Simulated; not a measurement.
## NaLiSe2: reading a single point

```yaml
crystal:
  lattice:
    - [5.61135, 0.00000, 0.00000]
    - [-0.14924, 5.63927, 0.00000]
    - [-0.08188, -0.26982, 5.63092]
  atoms:
    - { symbol: Li, position: [0.28051, 0.71827, 0.05509] }
    - { symbol: Li, position: [0.71949, 0.28173, 0.94491] }
    - { symbol: Na, position: [0.19532, 0.25035, 0.46241] }
    - { symbol: Na, position: [0.80468, 0.74965, 0.53759] }
    - { symbol: Se, position: [0.24050, 0.73007, 0.50507] }
    - { symbol: Se, position: [0.75950, 0.26993, 0.49493] }
    - { symbol: Se, position: [0.25594, 0.26957, 0.03252] }
    - { symbol: Se, position: [0.74406, 0.73043, 0.96748] }
```

Single point with r2SCAN, no spin polarisation. Cutoff 500 eV, PAW datasets, 3×3×3 (shifted by 0, 0.5, 0.5 steps) k mesh, fermi-dirac filling (width 0.1 eV).

Q: Where is the largest force?

A: The largest is on Na3 (and as large on other atoms): 2.19 eV/Å, components (1.46, -0.66, 1.49). It makes 127° with the line to a nearest neighbour, Se7 at 2.46 Å.

Q: What do density and ELF say about some of the short contacts?

A: Na–Se at 2.46 Å: least valence density 0.22 e/Å³ and ELF 0.05 there. Li–Se at 2.53 Å: least valence density 0.11 e/Å³ and ELF 0.03 there. Both are smooth PAW fields, read partly inside the augmentation spheres.

Q: Is there a gap?

A: It is a metal, with about 9.8 states/eV a cell as the mean within 0.25 eV of the Fermi level, mostly Se p (98 %).

Q: Give the Bader charges.

A: Bader charges in e: Na +0.81, Li +0.89, Se -0.85. In the mean Li gives up most and Se takes most.

Q: Is the cell too large or too small?

A: The pressure is 3.4 GPa (compression positive), so with the atoms held at these fractions the cell would first expand; the forces are large, so a full relaxation may end otherwise. The principal stresses 0.4, 2.9, 6.9 GPa differ, so its shape would change too.

Origin: a known structure type with other elements, at an estimated volume, so it need not be a known compound. Caveats: many states at the Fermi level without spin polarisation, so a magnetic state may lie lower; the k mesh is coarse if the cell is a metal; atoms or cell far from equilibrium.

Time and hardware: the run behind this (8 atoms in its input) needed 1.8 min (wall time) on one thread (processor not recorded). The program was a development build.
